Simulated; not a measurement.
Start of a relaxation of Mg2BeS5:

```
CELL_PARAMETERS angstrom
2.22000 -5.77000 0.00000
2.22000 5.77000 0.00000
0.00000 0.00000 11.87000
ATOMIC_POSITIONS crystal
Mg 0.13500 0.86500 0.56500
Mg 0.13500 0.86500 0.93500
Mg 0.86500 0.13500 0.06500
Mg 0.86500 0.13500 0.43500
Be 0.81000 0.19000 0.75000
Be 0.19000 0.81000 0.25000
S 0.95200 0.04800 0.61500
S 0.95200 0.04800 0.88500
S 0.68900 0.31100 0.93000
S 0.68900 0.31100 0.57000
S 0.04800 0.95200 0.11500
S 0.04800 0.95200 0.38500
S 0.31100 0.68900 0.43000
S 0.31100 0.68900 0.07000
S 0.23500 0.76500 0.75000
S 0.76500 0.23500 0.25000
```

All numbers below come from an electronic-structure code, DFT PBE, scalar-relativistic, plane waves, PAW. Cutoff 420 eV, Gaussian smearing, Γ-centred meshes. Cell and atoms relax first on a coarse mesh, the cell is then made exact in the group found at 0.06 to 0.08 Å, and last on a converged mesh; the steps can't lower the symmetry of their start. No spin polarisation.

A guess keeps its type if space group and coordination stay and the shape of the cell changes little (axis ratios within about 15 %, angles within 6°); the volume may change.

Q: Does this structure survive the relaxation?

A: It doesn't keep its type. The symmetry stays Cmcm (No. 63). The volume per atom grows by 40.6 %, from 19.0 to 26.7 Å³. The shortest distance goes from 2.19 Å (Mg–S) to 1.94 Å (S–S). Counting neighbours within 15 % of an atom's shortest distance, the start has Be 6, Mg 5, S 3/4 and the end Be 2, Mg 5, S 1/4. In detail, at the end Mg has 5 S at 2.39–2.64 Å; Be has 2 S at 2.06 Å and 2 S at 2.62 Å; around S on a site of symmetry m lie 1 S at 1.94 Å and 1 Mg at 2.64 Å; 2 more sites not described.

```
Mg Be S
1.0
     2.43778   -7.48115    0.00000
     2.43778    7.48115    0.00000
     0.00000    0.00000   11.72491
Mg Be S
4 2 10
Direct
  0.22542 0.77458 0.09479
  0.22542 0.77458 0.40521
  0.77458 0.22542 0.59479
  0.77458 0.22542 0.90521
  0.76473 0.23527 0.25000
  0.23527 0.76473 0.75000
  0.05855 0.94145 0.16739
  0.05855 0.94145 0.33261
  0.69631 0.30369 0.40255
  0.69631 0.30369 0.09745
  0.94145 0.05855 0.66739
  0.94145 0.05855 0.83261
  0.30369 0.69631 0.90255
  0.30369 0.69631 0.59745
  0.32891 0.67109 0.25000
  0.67109 0.32891 0.75000
```

Energies over the elements count from the elements' standard structures at the same level, with no fitted energy shifts.

Q: At what energy does it end?

A: −0.57 eV/atom.

The last run used an 8×8×4 mesh (in the run's order of axes) for its 16-atom cell and Gaussian smearing of 0.10 eV. Weakly bound directions are ill-defined at this level, which has no dispersion term. The reference form of S is held partly by dispersion forces, which this level lacks. A structure relaxed within its symmetry needn't be a true minimum. Another cell of the same search, in P1, lies 145 meV/atom lower, so this cell isn't the stable form at this level.

In counts of neighbours, a slash parts the counts of unlike sites.

Time and hardware: 5 of the runs behind this (inputs of 8 to 16 atoms; 1 unconverged or failed) lasted 68 s to 21 min of wall time each (median 3.6 min), on one thread of Intel Xeon 6975P-C (Granite Rapids). Launch command: `dft run input.yaml --threads 1 --pin off --max-ram 2560MiB --backend cpu --events-out ev --progress --plain --runs-dir out`. The hosts were shared with other jobs. The program was a development build.
